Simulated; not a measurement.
Level of theory: DFT PBE, scalar-relativistic, plane waves, PAW. Cutoff 420 eV, Γ-centred meshes of about 0.25 Å⁻¹ or finer for metals and 0.3 Å⁻¹ for insulators (2π included), Gaussian smearing. No spin polarisation.

These are static total energies at zero pressure.

Two forms of Hf2Br were relaxed alike.

A.

```yaml
crystal:
  lattice:
    - [3.37091, 0.00000, 0.00000]
    - [-1.68545, 2.91929, 0.00000]
    - [0.00000, 0.00000, 13.62054]
  atoms:
    - { symbol: Hf, position: [0.33333, 0.66667, 0.41783] }
    - { symbol: Hf, position: [0.33333, 0.66667, 0.08217] }
    - { symbol: Hf, position: [0.66667, 0.33333, 0.91783] }
    - { symbol: Hf, position: [0.66667, 0.33333, 0.58217] }
    - { symbol: Br, position: [0.00000, 0.00000, 0.25000] }
    - { symbol: Br, position: [0.00000, 0.00000, 0.75000] }
```

B.

```yaml
crystal:
  lattice:
    - [3.34391, 0.00000, 0.00000]
    - [-1.67196, 2.89591, 0.00000]
    - [0.00000, 0.00000, 15.78191]
  atoms:
    - { symbol: Hf, position: [0.66667, 0.33333, 0.23407] }
    - { symbol: Hf, position: [0.33333, 0.66667, 0.08124] }
    - { symbol: Hf, position: [0.33333, 0.66667, 0.76593] }
    - { symbol: Hf, position: [0.66667, 0.33333, 0.91876] }
    - { symbol: Br, position: [0.33333, 0.66667, 0.35920] }
    - { symbol: Br, position: [0.66667, 0.33333, 0.64080] }
```

Question: Which form is favoured at zero pressure, and by what margin per atom?

Answer: B is lower, by 271 meV/atom. A has space group P6_3/mmc (No. 194), 22.3 Å³/atom and no gap on its mesh; B has space group P-3m1 (No. 164), 25.5 Å³/atom and no gap. Counting Br atoms around Hf (those within 1.25 times the shortest such distance or 1.15 times the sum of covalent radii; the shortest distance is added where it exceeds 1.18 times the sum of covalent radii; a slash parts the counts of unlike sites), A has Hf 3 and B has Hf 1 from 4.4 Å/3. In A, Hf has 3 Hf at 2.97 Å, 3 Br at 3.00 Å and 6 Hf at 3.37 Å; Br has 6 Hf at 3.00 Å and 6 Br at 3.37 Å. In B, Hf on its first site has 3 Br at 2.76 Å, 3 Hf at 3.09 Å and 6 Hf at 3.34 Å; Hf on its second site has 12 Hf at 3.09–3.34 Å; Br has 3 Hf at 2.76 Å and 6 Br at 3.34 Å. Both come from trial cells of a structure search, whose lowest cell (P-3m1, 25.8 Å³/atom) lies 27 meV/atom below the lower of the two.

No dispersion correction is applied, so the spacing and binding between layers, chains or molecules are poorly described (P-3m1), and this can change margins and order among such cells. Spin–orbit coupling, which can matter for Hf, is left out. Cells relaxed within their symmetry can be saddle points. Some types were kept out of the candidates beforehand, so the set may lack a known form.

Run times: 3 of the runs behind this (PBE cell relaxation; inputs of 6 atoms) took 4.4 to 6.6 min of wall time each, on one thread of Intel Xeon at 2.5 GHz (Skylake/Cascade Lake). Launch command: `dft run input.yaml --threads 1 --pin off --max-ram 2560MiB --backend cpu --events-out ev --progress --plain --runs-dir out`. The hosts were shared with other jobs. The program was a development build.
